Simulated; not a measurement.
## LaAs (CsCl-type structure)

Method: PBE, scalar-relativistic; no spin polarisation; PAW, 420 eV, Γ-centred 10×10×10 mesh, 0.05 eV Gaussian smearing. The datasets are the program's generated set soft_2.

```yaml
crystal:
  lattice:
    - [3.74500, 0.00000, 0.00000]
    - [0.00000, 3.74500, 0.00000]
    - [0.00000, 0.00000, 3.74500]
  atoms:
    - { symbol: La, position: [0.00000, 0.00000, 0.00000] }
    - { symbol: As, position: [0.50000, 0.50000, 0.50000] }
```

The start was a prototype's sites filled with these elements. The Crystallography Open Database lists the compound in space group Fm-3m (rock salt), so this is a trial structure.

The cell is relaxed to zero pressure at this level.

The cell has space group Pm-3m (read at 0.01 Å). In it the stress is -0.05, -0.05, -0.05, 0.00, 0.00, 0.00 GPa and the largest force component 0.000 eV/Å. Each change below starts from this cell, without further relaxation. Stress is in GPa, positive in compression, in the order xx, yy, zz, yz, xz, xy; energies are counted from the cell above and are free energies with the smearing's entropy, which match forces and stress in a metal.

Task: What happens when atom 1 (La) is moved by 0.08 Å along z?

Result: The energy changes by 3.4 meV per cell, and the force on it along the shift is -0.086 eV/Å (−F/u = 1.08 eV/Å²). Stress: 0.19, 0.19, -0.19, 0.00, 0.00, 0.00.
```tsv
atom	Fx (eV/Å)	Fy	Fz
La1	0.000	0.000	-0.086
As2	0.000	0.000	0.086
```
In a harmonic crystal the energy would rise by −½F·u = ½ × 1.08 × 0.08² eV = 3.4 meV, which matches.

Task: What happens when atom 2 (As) is moved by 0.08 Å along x?

Result: The energy changes by 3.4 meV per cell, and the force on it along the shift is -0.086 eV/Å (−F/u = 1.08 eV/Å²). Stress: -0.19, 0.19, 0.19, 0.00, 0.00, 0.00.
```tsv
atom	Fx (eV/Å)	Fy	Fz
La1	0.086	0.000	0.000
As2	-0.086	0.000	0.000
```
In a harmonic crystal the energy would rise by −½F·u = ½ × 1.08 × 0.08² eV = 3.4 meV, which matches.

Task: What stress follows from an engineering strain of 3 % in zz, atoms carried along?

Result: -0.99, -0.99, -3.79, 0.00, 0.00, 0.00 GPa; the energy changes by 18.3 meV per cell.
The change of the stress over the strain gives a clamped-atom stiffness of about 125 GPa for this component, a secant value that lies under the elastic constant in tension and over it in compression, by several per cent for each per cent of strain.
In a harmonic crystal the energy would rise by V(½Cε² − σ₀ε), with σ₀ the stress of the unstrained cell, = 18.9 meV, close to the run's value; the rest is anharmonic or numerical.

Task: What stress follows from an engineering strain of -2 % in yz, atoms carried along?

Result: 0.03, -0.05, -0.05, -0.43, 0.00, 0.00 GPa; the energy changes by -1.4 meV per cell.
The stress changes with the wrong sign for a stable crystal (a clamped-atom constant of about -21 GPa), so the cell is unstable against this strain on this mesh; in a metal a finer mesh can change the sign.

Task: All atoms and the cell are disturbed at random:
```xyz
2
Lattice="3.7521 -0.0104 -0.0007 -0.0104 3.7357 0.0304 -0.0007 0.0304 3.7062" Properties=species:S:1:pos:R:3 pbc="T T T"
La    0.0043   -0.0049   -0.1598
As    1.8662    1.8828    2.0278
```
Give the energy change, the stress and the forces.

Result: 65.6 meV per cell; stress 3.05, 3.45, 0.91, 0.28, -0.07, -0.04 GPa.
```tsv
atom	Fx (eV/Å)	Fy	Fz
La1	-0.018	-0.025	0.462
As2	0.018	0.025	-0.462
```

Task: All atoms and the cell are disturbed at random:
```xyz
2
Lattice="3.7468 0.0316 0.0314 0.0316 3.7210 0.0078 0.0314 0.0078 3.7210" Properties=species:S:1:pos:R:3 pbc="T T T"
La   -0.0305   -0.0879   -0.0948
As    1.9354    1.9681    1.9750
```
Give the energy change, the stress and the forces.

Result: 45.6 meV per cell; stress 2.60, 1.91, 1.75, 0.76, 0.48, 0.46 GPa.
```tsv
atom	Fx (eV/Å)	Fy	Fz
La1	0.062	0.267	0.287
As2	-0.062	-0.267	-0.287
```

For elements this heavy, spin–orbit coupling would shift levels and gaps; it isn't included here. A displaced or strained copy of the relaxed cell lay 0.7 meV/atom lower, so on this mesh the structure isn't a minimum; in a metal a finer mesh can change so small a difference.

Timing: 7 timed runs behind this (PBE single point; inputs of 2 atoms) took 3.1 to 20 s of wall time each (median 7.4 s), on 2 threads of Arm Neoverse V2. Launch command: `dft run input.yaml --threads 2 --pin off --max-ram 2662MiB --backend cpu --events-out ev --progress --plain --runs-dir out`. The hosts were shared, and the program was a development build.
